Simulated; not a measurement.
Input and command of a calculation (plane waves; scalar-relativistic PAW potentials unless the input names others):

```yaml
crystal:
  lattice:
    - [3.5828290428, 0.0, 0.0]
    - [-1.7914145214, 2.955067589, 0.0]
    - [0.0, 0.0, 32.0]
  atoms:
    - { symbol: Ca, position: [-0.0026134373, -0.0052268747, 0.5] }
    - { symbol: F, position: [0.334640052, 0.669280104, 0.5372774697] }
    - { symbol: F, position: [0.334640052, 0.669280104, 0.4627225303] }
  periodic: [true, true, false]
basis:
  ecutwfc: 420
kpoints:
  mp_grid: { grid: [12, 12, 1] }
hamiltonian:
  xc: pbe
  dispersion: d3bj
scf:
  occupations: { method: gaussian, width: 0.02 }
  max_iter: 60
output:
  forces: true
  eigenvalues: true
  stress: true
magnetization:
  spin_polarized: [1, 2]
```

```bash
dft run input.yaml --threads 1 --pin off --max-ram 2560MiB --backend cpu --events-out ev --progress --plain --runs-dir out
```

Task: What is wrong with this input?

Result: The program refuses it, because of a value of the wrong type (magnetization.spin_polarized: not typed → [1, 2]). Without that key it is accepted.

Abridged log:
```
Error: YAML parse error: error: line 26 column 19: expected string scalar
  --> <input>:26:19
   |
24 |   stress: true
25 | magnetization:
26 |   spin_polarized: [1, 2]
   |                   ^ expected string scalar
```